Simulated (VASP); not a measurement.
# NiO: DFT+U run

NiO, Fm-3m (no. 225), 4 atoms in the cell. PBE, DFT+U; PAW potentials Ni, O (PBE set).

U: 6 eV on Ni d; Moments started: antiparallel; LDAUTYPE: 2.

## Input

INCAR:
```
PREC     = Accurate       # precision mode
ENCUT    = 400            # plane-wave cutoff, eV
EDIFF    = 1E-6           # SCF threshold, eV
NELM     = 200            # most SCF steps
ALGO     = Normal         # electronic algorithm
ISMEAR   = 0              # smearing method
SIGMA    = 0.05           # smearing width, eV
LREAL    = False          # projectors in reciprocal space
LASPH    = True           # aspherical terms in the spheres
LMAXMIX  = 4              # l up to which the mixer works
LORBIT   = 11             # projections on sites
LWAVE    = False          # write WAVECAR
LCHARG   = False          # write CHGCAR
GGA      = PE             # functional
ISPIN    = 2              # spin polarisation
MAGMOM   = 2 -2 0 0       # initial moments
ISIF     = 2              # what is computed and relaxed
AMIX     = 0.2          
BMIX     = 1E-4         
AMIX_MAG = 0.8          
BMIX_MAG = 1E-4         
LDAU     = True           # DFT+U
LDAUTYPE = 2            
LDAUL    = 2 -1           # shell
LDAUU    = 6 0            # U, eV
LDAUJ    = 0 0          
LDAUPRINT= 1             
```

KPOINTS:
```
Automatic mesh
0
Gamma
  9 9 5
  0 0 0
```

POSCAR:
```
NiO
1.0
    0.0000000000      2.0859016414      2.0859016414
    2.0859016414      0.0000000000      2.0859016414
    4.1718032828      2.0859016414     -2.0859016414
Ni O
2 2
Direct
    0.0000000000      0.0000000000      0.0000000000
    0.5000000000      0.0000000000      0.5000000000
    0.7500000000      0.5000000000      0.2500000000
    0.2500000000      0.5000000000      0.7500000000
```

Commands:
```
cat potpaw_PBE.64/Ni/POTCAR potpaw_PBE.64/O/POTCAR > POTCAR
mpirun -np 4 vasp_std > vasp.out
```

## Result

- Gap (eV): 3.47
- Largest site moment (muB): 1.74

The moments started antiparallel.

Limits: The series keep one set of starting moments; the moments are antiparallel here, which needn't be the real order.

VASP 6.6.1 took 101 s on 4 cores (Intel Xeon Platinum 8375C @ 2.90GHz (Ice Lake)), a shared host.
